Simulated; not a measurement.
Theory: DFT PBE, scalar-relativistic, plane waves, PAW. All cells share a 420 eV cutoff and Γ-centred k meshes spaced about 0.3 Å⁻¹ or finer (0.25 for metals, 2π included). No spin polarisation.

These are static total energies at zero pressure.

Two forms of B₂As₃ were relaxed alike.

1. Space group Cm (No. 8), monoclinic, a = 6.000 Å, b = 3.359 Å, c = 8.082 Å, β = 103.7°. B on its first site has 4 As at 2.06–2.11 Å; B on its second site has 4 As at 2.07–2.11 Å; around As on its first site lie 3 B at 2.07–2.09 Å and 1 As at 2.55 Å; around As on its second site lie 3 B at 2.06–2.11 Å and 1 As at 2.55 Å; around As on its third site lie 2 B at 2.11 Å.

2. Space group Cmc2_1 (No. 36), orthorhombic, a = 9.889 Å, b = 6.172 Å, c = 5.185 Å. Around B lie 4 As at 2.05–2.17 Å; around As on a site of symmetry m lie 2 B at 2.17 Å; around As on a site of symmetry 1 lie 3 B at 2.05–2.08 Å.

Question: Which form is favoured at zero pressure, and by what margin per atom?

Answer: Cell 1 is lower, by 24 meV/atom. Cell 1 has space group Cm (No. 8), 15.8 Å³/atom and no gap on its mesh; cell 2 has space group Cmc2_1 (No. 36), 15.8 Å³/atom and no gap. Cell 1 holds As–As pairs (shortest 2.55 Å); in cell 2 the shortest As–As distance is 2.83 Å, near bonding range too. Even the lower one lies +0.29 eV/atom against the reference forms of the elements (uncorrected), so neither is stable at this level. Both come from trial cells of a structure search, whose lowest cell (P-1, 15.5 Å³/atom) lies 72 meV/atom below the lower of the two.

The k mesh leaves some 4 meV/atom of noise in the energy of each metallic cell. In Cm an odd number of electrons in the primitive cell allows no gap without spin; a larger cell or a magnetic state could open one. Cells relaxed within their symmetry can be saddle points. Some candidate types were left out of the draw beforehand, so a known form may be missing.

Timing: 3 of the runs behind this (PBE cell relaxation; inputs of 5 to 10 atoms) needed 81 s to 6.7 min of wall time each, on 1 to 4 threads of Arm Neoverse V2. Launch command of the longest: `dft run input.yaml --threads 1 --pin off --max-ram 2560MiB --backend cpu --events-out ev --progress --plain --runs-dir out`. The hosts were shared with other jobs. The program was a development build.
